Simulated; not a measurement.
## Charge transition levels of H started in the widest void in rocksalt MgO

Supercell of 65 atoms (a = 8.429 Å, b = 8.429 Å, c = 8.429 Å, α = 90.00°, β = 90.00°, γ = 90.00°), the single k point (¼, ¼, ¼) without its symmetry partners, the program with PAW and plane waves, without spin–orbit coupling. Each charge state was relaxed with PBEsol; other functionals are single points on PBEsol atoms; where several starts ran, each row takes the lowest. The valence top and gap of the host come from its small cell on a dense mesh, with the band extrema sought between the mesh points, lined up by the mean potential. Energies hold the monopole and alignment terms (assumed dielectric constant 9.8) and put the Fermi level at the host's valence top.

PBEsol (host gap 4.62 eV):

```tsv
charge	energy less that of q = +1 (eV)	moment (μB)	nearest atoms to the placed atom or the middle of the vacant sites (Å)
+1	0.000	0 (no spin)	O 0.99, Mg 1.93, Mg 1.93, Mg 1.93, O 2.16, O 2.17
0	4.208	1.0	Mg 1.87, Mg 1.87, Mg 1.87, Mg 1.87, O 1.93, O 1.93
−1	7.445	0 (no spin)	Mg 1.77, Mg 1.78, Mg 1.78, Mg 1.78, O 2.08, O 2.08
```

(1) Where do the PBEsol transition levels lie? A level (q/q′) is [E(q′) − E(q)]/(q − q′).

HSE06 (host gap 6.46 eV):

```csv
charge,energy less that of q = +1 (eV),moment (μB),nearest atoms to the placed atom or the middle of the vacant sites (Å)
+1,0.000,0 (no spin),"O 0.99, Mg 1.93, Mg 1.93, Mg 1.93, O 2.16, O 2.17"
0,5.485,1.0,"Mg 1.87, Mg 1.87, Mg 1.87, Mg 1.87, O 1.93, O 1.93"
−1,9.656,0 (no spin),"Mg 1.77, Mg 1.78, Mg 1.78, Mg 1.78, O 2.08, O 2.08"
```

(2) Where do the HSE06 transition levels lie? A level (q/q′) is [E(q′) − E(q)]/(q − q′).

r²SCAN (host gap 5.61 eV):

```
charge  energy less that of q = +1 (eV)  moment (μB)  nearest atoms to the placed atom or the middle of the vacant sites (Å)
    +1                            0.000  0 (no spin)                       O 0.99, Mg 1.93, Mg 1.93, Mg 1.93, O 2.16, O 2.17
    −1                            8.035  0 (no spin)                      Mg 1.77, Mg 1.78, Mg 1.78, Mg 1.78, O 2.08, O 2.08
```

(3) Where do the r²SCAN transition levels lie? A level (q/q′) is [E(q′) − E(q)]/(q − q′).

(4) By HSE06 the formation energies against the elements at the valence top are -1.43 eV (q = +1), 4.06 eV (q = 0), 8.23 eV (q = −1). Which of these states is stable with the Fermi level 4.84 eV above the valence top?

Semilocal functionals tend to spread a hole or an electron that a hybrid traps, and a hybrid on PBEsol atoms lacks the distortion that traps it.

Each state relaxed from few starts and may have missed a lower structure; the structure can change with the charge, also beyond the atoms listed.

Results:

(1) Among the charges computed, from the valence top: (+1/−1) at 3.72 eV. The state 0 is never the lowest among those computed.

(2) Among the charges computed, from the valence top: (+1/−1) at 4.83 eV. The state 0 is never the lowest among those computed.

(3) Among the charges computed, from the valence top: (+1/−1) at 4.02 eV, across charges that are missing here (it is a level only if those are never the lowest).

(4) E(q) + q·E_F gives 3.41 eV (q = +1), 4.06 eV (q = 0), 3.39 eV (q = −1), so q = −1 (charges beyond the list could lie lower).

Interstitial hydrogen behaves as a negative-U centre in both PBEsol and HSE06: the neutral atom is unstable towards disproportionation into H⁺ and H⁻. The reason is chemical. The proton binds to a lattice oxide ion as hydroxide, with an O–H distance of 0.99 Å, whereas the added electron pair fills the 1s shell and gives a hydride ion drawn towards Mg²⁺. Neutral hydrogen, with its unpaired electron, gains neither a strong O–H bond nor the full electrostatic stabilisation of a hydride. Bonding and lattice relaxation in the charged states thus outweigh the repulsion of two electrons in the 1s shell.

All three functionals put the +1/−1 crossing in the upper part of the gap; its higher position above the valence top in HSE06 probably reflects largely a lower oxygen 2p band edge. Hydrogen in this void would therefore act as a donor over most of the gap and as an acceptor only in strongly electron-rich material. At the Fermi level chosen in the last question, H⁺ and H⁻ are practically degenerate, so the nominal preference for H⁻ carries no weight.

Wall time of the runs, where recorded: PBEsol single point (5 runs, 2 to 64 atoms), 0.5 to 16 s each on 7 to 8 threads, plus one NVIDIA GB300 GPU for 3 of the runs; r2SCAN single point (7 runs, 2 to 65 atoms), 0.8 to 38 s each on 7 to 8 threads, plus one NVIDIA GB300 GPU for 3 of the runs; PBEsol relaxation (3 runs, 65 atoms), 4.1 to 65 s each on 7 to 8 threads, plus one NVIDIA GB200 GPU for one of the runs; HSE06 single point (8 runs, 2 to 65 atoms), 2.8 s to 3.8 min each on 7 to 8 threads, plus one NVIDIA GB200 or GB300 GPU for 4 of the runs. They ran on 7 to 8 threads of Arm Neoverse V2 (where recorded), plus one NVIDIA GB200 or GB300 GPU for 11 of the runs. Each time covers all that its run computed. Some machines were shared, so the times are rough. The program was a development build.
